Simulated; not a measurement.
## Two states of Cr2As

```yaml
crystal:
  lattice:
    - [3.52108, 0.00000, 0.00000]
    - [0.00000, 3.52108, 0.00000]
    - [0.00000, 0.00000, 7.29033]
  atoms:
    - { symbol: As, position: [0.00000, 0.50000, 0.28100] }
    - { symbol: As, position: [0.50000, 0.00000, 0.71900] }
    - { symbol: Cr, position: [0.00000, 0.00000, 0.00000] }
    - { symbol: Cr, position: [0.50000, 0.50000, 0.00000] }
    - { symbol: Cr, position: [0.00000, 0.50000, 0.63900] }
    - { symbol: Cr, position: [0.50000, 0.00000, 0.36100] }
```

Single point with HSE06. Cutoff 420 eV, PAW datasets, 5×5×3 Γ-centred k mesh, fermi-dirac filling (width 0.1 eV).

State A: Cr3 down, Cr4 down, Cr5 up, Cr6 up (collinear spin). State B: Cr3 up, Cr4 down, Cr5 up, Cr6 down (collinear spin).

Problem. Which state is lower, and how do they differ?

Solution. State B is lower by 385.7 meV an atom at zero smearing; in free energy at this smearing B lies -382.4 meV an atom from A.

| state | free energy (meV/atom) | largest moment in a small sphere (μB) | net moment (μB/cell) | gap on mesh (eV) | pressure (GPa) | largest force (eV/Å) |
| --- | --- | --- | --- | --- | --- | --- |
| A | 382.4 | 3.25 | 1.22 | metal | 1.9 | 0.64 |
| B | 0.0 | 3.42 | 0.00 | metal | 8.2 | 0.34 |

Origin: a known structure type with other elements, at an estimated volume, so it need not be a known compound. Caveats: the k mesh is coarse if the cell is a metal; the exchange threshold is loose for a stress; the SCF threshold is loose for a stress.

Cost: of two timed runs behind this (inputs of 6 atoms), the shorter took 2.9 min of wall time and the longer 4.5 min, on 2 threads (processor not recorded). The program was a development build.
